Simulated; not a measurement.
Mg₂TeS as one 4-atom ordering (P3m1) on the wurtzite lattice at its r2SCAN geometry. The base run uses HSE06 on a modest mesh; each further run changes one setting, sensibly or not. Doubtful ones may also carry a cap on iterations. All numbers are computed, and spin polarisation is off unless an edit sets a moment.

Base input:
```yaml
crystal:
  lattice:
    - [4.2919952773, 0.0, 0.0]
    - [-2.1459976387, 3.7169769431, 0.0]
    - [0.0, 0.0, 6.981215192]
  atoms:
    - { symbol: S, position: [0.6666666667, 0.3333333333, 0.0057843922] }
    - { symbol: Te, position: [0.3333333333, 0.6666666667, 0.4951852987] }
    - { symbol: Mg, position: [0.6666666667, 0.3333333333, 0.6556041721] }
    - { symbol: Mg, position: [0.3333333333, 0.6666666667, 0.093426137] }
kpoints:
  mp_grid: { grid: [6, 6, 2] }
hamiltonian:
  xc: hse06
scf:
  occupations: { method: fixed }
  n_extra_bands: 5
output:
  forces: true
  stress: true
  eigenvalues: true
```

Base results:
```
Basis set: ecut = 420 eV, 2189 PW (Γ)
Symmetry: 6 space group operations
Space group: P3m1 (ITA 156)
k-points: 14 of 72 (time reversal used)
Exchange kernel: α = 0.2500, screened, ω = 0.2079 Å⁻¹, Wigner–Seitz truncation, v(0) = 1036.5385 eV·Å³, q-mesh 6×6×2
hybrid SCF converged: 2 outer / 12 inner (+3 warm-up)
Free energy (F): -11739.962783 eV
Fermi energy:    4.218471 eV
--- Forces (eV/Å), atoms counted from 1 ---
  atom   1  S       0.00000      0.00000      0.00265
  atom   2  Te      0.00000      0.00000    -0.00340
  atom   3  Mg      0.00000      0.00000      0.00631
  atom   4  Mg      0.00000      0.00000    -0.00560
--- Stress (GPa, compression-positive) ---
       -0.071867       0.000000       0.000000
        0.000000      -0.071867       0.000000
        0.000000       0.000000      -0.065178
  P = ⅓ Tr σ = -0.0696 GPa (-0.696 kbar)
```
The gap over this mesh is 2.390 eV.

Run as `dft run input.yaml --threads 4 --pin off --max-ram 3686MiB --backend cpu --events-out ev --progress --plain --runs-dir out`.

Problem. These lines are set or replaced. What follows?
```yaml
kpoints:
  mp_grid: { grid: [5, 5, 5] }
```

Solution. Energy, stress and gap stay within 1 meV an atom, 0.1 GPa and 0.005 eV of the base.

Problem. Predict the outcome of this edit.
```yaml
scf:
  exx: { singularity: regularized }
```

Solution. Energy, stress and gap stay within 1 meV an atom, 0.1 GPa and 0.005 eV of the base. The result hardly depends on this setting here.

Spin-orbit coupling is left out, which matters wherever the heavy atoms make up the band edges.

The program warns that its thresholds are loose for a hybrid's stress.

The meshes of the hybrids are coarse, so their gaps aren't converged to the digits shown.

Cost: 3 timed runs behind this (inputs of 4 atoms) took 33 to 56 s of wall time each, on 4 threads (processor not recorded). For example: HSE06 single point, 37 s. The program was a development build.
